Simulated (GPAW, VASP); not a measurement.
This is a calculation of CuS for VASP 6.6.1. Measurements of this composition are mostly on another form, of space group No. 194.

File INCAR:

```
ALGO = Fast
EDIFF = 1E-7
ENCUT = 520
GGA = PS
ISIF = 2
ISMEAR = 0
ISPIN = 2
LASPH = True
LCHARG = False
LDAU = True
LDAUJ = 0 0
LDAUL = 2 -1
LDAUPRINT = 1
LDAUTYPE = 2
LDAUU = 7 0
LMAXMIX = 4
LORBIT = 11
LREAL = False
LWAVE = False
MAGMOM = 0.6 -0.6 0 0
NBANDS = 29
NELM = 100
PREC = Accurate
SIGMA = 0.05
```

Contents of KPOINTS:

```
k-points
0
Gamma
  6 3 6
```

The input POSCAR:

```
CuS
1.0
    1.7177743600      2.9752724700      0.0000000000
   -5.1533230800      2.9752724700      0.0000000000
    0.0000000000      0.0000000000      3.3529253400
Cu S
2 2
Direct
    0.0000000000      0.0000000000      0.0000000000
    0.5000000000      0.5000000000      0.0000000000
    0.5000000000      0.8333333333      0.5000000000
    0.0000000000      0.3333333333      0.5000000000
```

Potentials or basis: VASP PAW PBE potentials, release 64 (Cu, S).

Command:

```bash
$ cat potpaw_PBE.64/Cu/POTCAR potpaw_PBE.64/S/POTCAR > POTCAR
$ mpirun -np 1 vasp_std > vasp.out
```

Question: What does the same run look like in GPAW 26.7.0 (ASE script)? Potentials or basis there: PAW data sets generated for this functional, cutoff 600 eV.

Answer: As run (cutoffs and basis follow the program's own potentials, and thresholds, step limits or extra output files can differ):

File run.py:

```python
from ase.dft.bandgap import bandgap
from ase.io import read, write
from ase.units import Bohr, GPa
from gpaw import GPAW, PW, setup_paths
from gpaw.elf import elf_from_dft_calculation

setup_paths.insert(0, '.')

atoms = read('POSCAR')
atoms.set_initial_magnetic_moments([0.6, -0.6, 0.0, 0.0])

calc = GPAW(mode=PW(600),
            xc='PBEsol',
            kpts={'size': (6, 3, 6), 'gamma': True},
            occupations={'name': 'methfessel-paxton', 'order': 0, 'width': 0.05},
            setups={'Cu': ':d,7.0'},
            nbands=33,
            convergence={'density': 1e-05, 'energy': 1e-05},
            maxiter=150,
            txt='gpaw.txt')
atoms.calc = calc
energy = atoms.get_potential_energy()
forces = atoms.get_forces()
stress = atoms.get_stress()
calc.write('gs.gpw')
write('result.traj', atoms)
print(f'Energy: {energy:.6f} eV')
print('Forces (eV/A):')
print(forces.round(4))
print('Stress (GPa):', (stress / GPa).round(3))
print('Moments:', calc.get_magnetic_moments().round(3))
print('Fermi level:', round(calc.get_fermi_level(), 4), 'eV')
print(f'Gap: {bandgap(calc)[0]:.4f} eV, direct: {bandgap(calc, direct=True)[0]:.4f} eV')

# fields on the real-space grid
write('density.cube', atoms, data=calc.get_pseudo_density() * Bohr**3)
write('potential.cube', atoms, data=calc.get_electrostatic_potential())
write('spin.cube', atoms, data=(calc.get_pseudo_density(spin=0) - calc.get_pseudo_density(spin=1)) * Bohr**3)
write('elf.cube', atoms, data=elf_from_dft_calculation(calc).data)
```

File POSCAR:

```
CuS
1.0
    1.7177743606      2.9752724684      0.0000000000
   -5.1533230817      2.9752724684      0.0000000000
    0.0000000000      0.0000000000      3.3529253400
Cu S
2 2
Direct
    0.0000000000      0.0000000000      0.0000000000
    0.5000000000      0.5000000000      0.0000000000
    0.5000000000      0.8333333333      0.5000000000
    0.0000000000      0.3333333333      0.5000000000
```

Potentials or basis: PAW data sets generated in the run's folder for this functional, pw.

Run with:

```bash
$ gpaw-setup -f PBEsol Cu S
$ OMP_NUM_THREADS=1 python run.py
```

Both were run:

|  | VASP | GPAW |
| --- | --- | --- |
| Pressure | -13.1 GPa | -11.6 GPa |
| Net moment | 0.00 μB per cell | 0.00 μB per cell |

VASP's potentials were made for PBE.

The magnetic state is the one that the start led to; the real crystal's order can differ.

The cell lies far from this level's equilibrium.

How U acts hangs on each program's projectors.

Pressure is positive in compression.

Wall times: PBEsol+U single point in GPAW, 1.8 min on one thread of Arm Neoverse V1. Each time covers all that its run computed. The hosts were shared with other jobs.
